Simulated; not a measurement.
## Is this ZnO structure stable?

It was reached by relaxing an invented guess, and it needn't be the stable form of this composition.

These are results of DFT PBE, scalar-relativistic, plane waves, PAW, not measurements. Plane waves to 420 eV, an 8×4×6 mesh through Γ for the 12-atom cell and 0.02 eV Gaussian smearing; no spin polarisation.

```
CELL_PARAMETERS angstrom
3.34997 0.00000 0.00000
0.00000 10.15168 0.00000
0.00000 0.00000 4.75182
ATOMIC_POSITIONS crystal
Zn 0.50000 0.85147 0.10749
Zn 0.50000 0.14853 0.10749
Zn 0.00000 0.00000 0.61131
Zn 0.50000 0.50000 0.38869
Zn 0.00000 0.35147 0.89251
Zn 0.00000 0.64853 0.89251
O 0.50000 0.00000 0.37433
O 0.00000 0.84804 0.87196
O 0.00000 0.15196 0.87196
O 0.50000 0.34804 0.12804
O 0.50000 0.65196 0.12804
O 0.00000 0.50000 0.62567
```

Energies over the elements count from the elements' standard structures at the same level (O₂ as a molecule), with no fitted energy shifts.

Question: These tests were run: energy against the elements; random kick, then relaxation without symmetry; phonons on a 2×1×2 q mesh; elastic tensor. What do they show?

Answer:

| test | result |
| --- | --- |
| energy against the elements | −1.334 eV/atom |
| random kick, then relaxation without symmetry | returns |
| phonons on a 2×1×2 q mesh | no imaginary mode on the mesh, but the interpolation dips to 18i cm⁻¹ between its points |
| elastic tensor | least eigenvalue 25 GPa |

It fails none of these tests outright. Other phases of the system weren't compared here, so this isn't yet thermodynamic stability. Undecided within the accuracy: phonons on a 2×1×2 q mesh.

The kick test ran on a coarse mesh. The run for the phonons used an 8×4×6 k mesh. The run for the elastic tensor used an 8×4×6 k mesh.

Wall-clock times, where recorded: PBE single point (12 atoms), 5.8 s; PBE cell relaxation (12 atoms), 29 s; PBE elastic-constant run (12 atoms), 19 min; PBE phonon run, 37 min. They ran on 4 threads of Arm Neoverse V1. Launch command: `dft run input.yaml --threads 4 --pin off --max-ram 8192MiB --backend cpu --events-out ev --progress --plain --runs-dir out`. The times give a sense of scale, and aren't a controlled comparison. The hosts were shared with other jobs. The program was a development build.
